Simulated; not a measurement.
Input

```yaml
crystal:
  lattice:
    - [2.6386537788, 0.0, 0.0]
    - [-1.3193268894, 2.2851412043, 0.0]
    - [0.0, 0.0, 8.461270226]
  atoms:
    - { symbol: Ru, position: [1.0, 1.0, 1.0] }
    - { symbol: Ru, position: [1.0, 1.0, 0.5] }
    - { symbol: Ru, position: [0.3333333333, 0.6666666667, 0.25] }
    - { symbol: Ru, position: [0.6666666667, 0.3333333333, 0.75] }
hamiltonian:
  xc: blyp
  pseudopotentials:
    kind: paw
    paw:
      Ru: "pseudopotentials/Ru.paw"
basis:
  ecutwfc: 420
  fft_grid_basis: typed
kpoints:
  mp_grid: { grid: [15, 15, 4], shift: [0, 0, 0] }
magnetization:
  spin_polarized: false
scf:
  occupations: { method: fermi_dirac, width: 0.1 }
  lower_state_search: "off"
output:
  stress: true
```

Terminal output

```
Engine: dft, aarch64-unknown-linux-gnu
Pseudopotentials: kind: paw
Pseudopotential: Ru, paw, valence charge 16, recommended cutoff 420 eV (normal) 
Functional definition: BLYP
  parameter beta = 0.0042
  parameter a = 0.04918
  parameter b = 0.132
  parameter c = 0.2533
  parameter d = 0.349
  exchange = b88_x(beta = beta)
  correlation = lyp_c(a = a, b = b, c = c, d = d)
Crystal: 4 atoms, lattice volume = 51.019 Å³
Basis set: ecut = 420 eV, 1019 PW (Γ), exchange–correlation on 36×36×120 points (8 copies of the dense FFT grid, shifted against one another)
Bands: 39, of which v1, the nominal top of the filled ones, is band 32 counted from 1 (31 counted from 0)
Symmetry: 24 space group operations
Space group: P63/mmc (ITA 194), of the structure as read, at distance tolerance 3.7e-5 Å
k-points: 81 of 900
Non-local potential: Ru, projectors of the file, l = 0: 3, l = 1: 2, l = 2: 2, l = 3: 1
PAW form: soft (Blöchl's): semilocal exchange-correlation on the pseudo side does not see the compensation charge
PAW frozen core: Ru, regenerated for the run's functional, and the local potential with it (the file was generated under x = pbe(κ = 0.804, μ = 0.2195149727645171), c = pbe(β = 0.06672455060314922))
PAW one-centre angular grid: Ru, 590 points (default); XC on 64 Gauss nodes
Initial density: superposition of atomic densities (neutral atoms: chi_scale 0, normalization atom), corrected by the library's trained network
Initial wavefunctions: pseudopotential atomic-orbital guess
Functional: x = b88, c = lyp
SCF iter   1: F=—  HF=-23568.703654 eV  |F-HF|=—  |Δ(HF+E_count)|=         —  Δρ=1.86e-2  dr2=1.56e-1  ethr=1.77e-3  ⟨swp⟩=5.6  Hψ=11503  notcnv=0
SCF iter   2: F=—  HF=-23568.676315 eV  |F-HF|=—  |Δ(HF+E_count)|=   2.73e-2  Δρ=9.43e-3  dr2=3.79e-2  ethr=2.43e-4  ⟨swp⟩=2.1  Hψ=4363  notcnv=0
SCF iter   3: F=—  HF=-23568.668633 eV  |F-HF|=—  |Δ(HF+E_count)|=   7.68e-3  Δρ=1.81e-3  dr2=9.46e-4  ethr=5.92e-5  ⟨swp⟩=2.0  Hψ=4450  notcnv=0
SCF iter   4: F=—  HF=-23568.668697 eV  |F-HF|=—  |Δ(HF+E_count)|=   6.43e-5  Δρ=2.74e-4  dr2=1.95e-5  ethr=1.48e-6  ⟨swp⟩=2.5  Hψ=5264  notcnv=0
SCF iter   5: F=—  HF=-23568.668718 eV  |F-HF|=—  |Δ(HF+E_count)|=   2.08e-5  Δρ=6.75e-5  dr2=1.51e-6  ethr=3.04e-8  ⟨swp⟩=2.1  Hψ=4344  notcnv=0
SCF iter   6: F=-23568.668719 eV  HF=-23568.668719 eV  |F-HF|=1.79e-8  |Δ(HF+E_count)|=   9.40e-7  Δρ=1.33e-5  dr2=3.86e-8  ethr=1.56e-10  ⟨swp⟩=3.2  Hψ=13079  notcnv=0
SCF 1 converged in 6 iterations: F = -23568.668719 eV  dr2 = 3.86e-8
SCF converged after 6 iterations
Free energy (F): -23568.668719 eV
Harris-Foulkes:  -23568.668719 eV  (|F-HF|=1.79e-8)
Internal energy: -23568.541696 eV  (E = F + TS)
E sigma→0 (E₀):  -23568.605208 eV
Entropy (-TS):   -0.127023 eV (-31.756 meV/atom)
Fermi energy:    25.878776 eV
--- Per-component energies (eV) ---
  E_band       = -68.560741
  E_kinetic    = 2076.097497
  E_local      = -4789.520015  (includes V_loc(G=0)·N_el)
  E_nonlocal   = 1376.584181
  E_hartree    = 1549.779071
  E_xc         = -754.175285
  E_vxc        = -945.980169  (∫ρ·V_xc dr)
  E_paw        = -13914.394639  (= ΣΔE_a)
  E_vpaw       = -885.292699  (= ΣTr[D̂ρ^β])
  E_aug_tail   = -0.000941  (compensation charges beyond the density's cutoff)
  E_ewald      = -9113.267864
  E_core_change = 0.356299  (= ΣΔE_core)
  E_smearing   = -0.127023  (= −TS)
  E_closure    = 0.000000  (closes the sum)
  Σ components = -23568.668719   (vs F -23568.668719, Δ=0.00e0)
--- Stress (GPa, compression-positive) ---
       45.038961      -0.000000       0.000000
        0.000000      45.038961       0.000000
        0.000000       0.000000      48.015933
  P = ⅓ Tr σ = 46.0313 GPa (460.313 kbar)
```

Time and hardware: the BLYP equation of state behind this (4 atoms in its input) took 3.6 s on 2 threads (processor not recorded). The program was a development build.
